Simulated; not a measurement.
# AlGeI: settings compared

input.yaml:

```yaml
crystal:
  lattice:
    - [4.60856677, -0.01023774, 0.01276929]
    - [-0.01023774, 4.59423315, -0.0250984]
    - [0.02277608, -0.04476555, 8.13260947]
  atoms:
    - { symbol: I, position: [0.238969, 0.293545, 0.610734] }
    - { symbol: I, position: [0.738876, 0.765065, 0.385185] }
    - { symbol: Ge, position: [0.238955, 0.270694, 0.21918] }
    - { symbol: Ge, position: [0.766885, 0.771737, 0.783146] }
    - { symbol: Al, position: [0.739594, 0.241644, 0.01071] }
    - { symbol: Al, position: [0.252262, 0.75839, 0.988096] }
kpoints:
  mp_grid: { grid: [4, 4, 3], shift: [0.5, 0.5, 0.5] }
magnetization:
  spin_polarized: false
scf:
  occupations: { method: fermi_dirac, width: 0.0209 }
hamiltonian:
  pseudopotentials: { kind: paw }
  xc: r2scan
basis:
  ecutwfc: 500
output:
  forces: true
  stress: true
  eigenvalues: true
```

Run with:

```bash
dft run input.yaml --threads 1 --pin off --max-ram 2560MiB --backend cpu --events-out ev --progress --plain --runs-dir out
```

Origin of the cell: a known structure type with other elements, at an estimated volume, so it need not be a known compound.

Output of this run (shortened):

```
Pseudopotentials: kind: paw
Pseudopotential: I, paw, valence charge 17, recommended cutoff 500 eV (meta_gga), I.paw
Pseudopotential: Ge, paw, valence charge 14, recommended cutoff 500 eV (meta_gga), Ge.paw
Pseudopotential: Al, paw, valence charge 3, recommended cutoff 500 eV (meta_gga), Al.paw
Functional definition: r2SCAN
  exchange = r2scan_x(k0 = k0, k1 = k1, a1 = a1)
  correlation = r2scan_c
Crystal: 6 atoms, lattice volume = 172.183 Å³
Basis set: ecut = 500 eV, 4365 PW (Γ), exchange–correlation on 144×144×240 points (64 copies of the dense FFT grid, shifted against one another)
Bands: 41, of which v1, the nominal top of the filled ones, is band 34 counted from 1 (33 counted from 0)
Symmetry: 1 space group operations
[… 11 lines left out …]
Initial density: superposition of atomic densities (neutral atoms: chi_scale 0, normalization atom), corrected by the library's trained network
Functional: x = r2scan, c = r2scan; τ floored in thin density (d = 2e-4 eV/Å³)
SCF iter   1: F=—  HF=-24740.168924 eV  Δρ=4.85e-3  dr2=5.71e-2  dr2_τ=2.67e-3
SCF iter   2: F=—  HF=-24740.179436 eV  Δρ=2.70e-3  dr2=2.67e-2  dr2_τ=7.28e-5  defer=32
SCF iter   3: F=—  HF=-24740.176845 eV  Δρ=1.44e-3  dr2=7.92e-3  dr2_τ=4.89e-5  defer=32
SCF iter   4: F=—  HF=-24740.175667 eV  Δρ=3.60e-4  dr2=2.72e-4  dr2_τ=3.08e-6  defer=32
SCF iter   5: F=—  HF=-24740.175817 eV  Δρ=1.04e-4  dr2=4.87e-5  dr2_τ=3.61e-7  defer=32
SCF iter   6: F=—  HF=-24740.175839 eV  Δρ=3.83e-5  dr2=7.51e-6  dr2_τ=4.77e-8  defer=32
SCF iter   7: F=—  HF=-24740.175840 eV  Δρ=1.69e-5  dr2=1.32e-6  dr2_τ=1.15e-8  defer=32
SCF iter   8: F=—  HF=-24740.175840 eV  Δρ=7.93e-6  dr2=2.88e-7  dr2_τ=1.12e-9  defer=32
SCF iter   9: F=-24740.175840 eV  HF=-24740.175840 eV  Δρ=3.29e-6  dr2=5.26e-8  dr2_τ=3.36e-10
SCF 1 converged in 9 iterations: F = -24740.175840 eV  dr2 = 5.26e-8
SCF converged after 9 iterations
Free energy (F): -24740.175840 eV
Harris-Foulkes:  -24740.175840 eV  (|F-HF|=3.01e-8)
Internal energy: -24740.167193 eV  (E = F + TS)
E sigma→0 (E₀):  -24740.171516 eV
Entropy (-TS):   -0.008647 eV (-1.441 meV/atom)
Fermi energy:    6.271156 eV
--- Per-component energies (eV) ---
  E_band       = -1134.660337
  E_kinetic    = 629.466163
  E_local      = -9569.201961  (includes V_loc(G=0)·N_el)
  E_nonlocal   = 667.104640
  E_hartree    = 4534.400630
  E_xc         = -445.384871
  E_vxc        = -466.312881  (∫ρ·V_xc dr)
  E_paw        = -14679.318280  (= ΣΔE_a)
  E_vpaw       = -1490.704120  (= ΣTr[D̂ρ^β])
  E_aug_tail   = -0.000030  (compensation charges beyond the density's cutoff)
  E_vtau       = 26.193775  (kinetic-family band-sum trace: ∫τ·v_τ [+ j·A + Jᵃ·Aᵃ] dr)
  E_ewald      = -5875.087842
  E_core_change = -2.145642  (= ΣΔE_core)
  E_smearing   = -0.008647  (= −TS)
  Σ components = -24740.175840   (vs F -24740.175840, Δ=0.00e0)
--- Forces (eV/Å), atoms counted from 1 ---
  atom   1  I     -0.000435    -0.174995     0.202860
  atom   2  I     -0.011602     0.153477    -0.235182
  atom   3  Ge    -0.021138     0.012713    -0.772208
  atom   4  Ge    -0.031778    -0.083304     0.746742
  atom   5  Al    -0.028448     0.131751     0.069213
  atom   6  Al     0.093408    -0.039636    -0.011395
  max |Σ_I F_I| component: 2.98e-5 eV/Å
--- Stress (GPa, compression-positive) ---
       -4.531901      -0.006337       0.130922
       -0.006337      -4.103567      -0.005403
        0.130923      -0.005403      -4.970039
  P = ⅓ Tr σ = -4.5352 GPa (-45.352 kbar)
```

The same input was run again with these changes:

1. `scf.occupations.method` fermi_dirac → gaussian; `scf.occupations.width` 0.0209 → 0.001
2. `scf.n_extra_bands` default → 16
3. `scf.convergence.dr2_threshold` default → 1.0e-09
4. `accuracy` default → high

```tsv
run	end	SCF iterations	P (GPa)	max force component (eV/Å)	moment (μB)	ΔE(σ→0) (meV/atom)
base	converged	9	-4.54	0.772	–	0
1	converged	9	-4.54	0.755	–	0.33
2	converged	9	-4.54	0.772	–	0.00
3	converged	11	-4.54	0.772	–	0.00
4	converged	13	-4.54	0.772	–	0.00
```

Energies are compared only where functional, datasets, charge and starting cell are the same.

Caveats of the base run: no spin-orbit coupling, though heavy elements are present; the k mesh is coarse if the cell is a metal.

The base run took 43 s on 1 thread of Arm Neoverse V1 (shared host), peak memory 0.72 GiB, from the program's own first density.
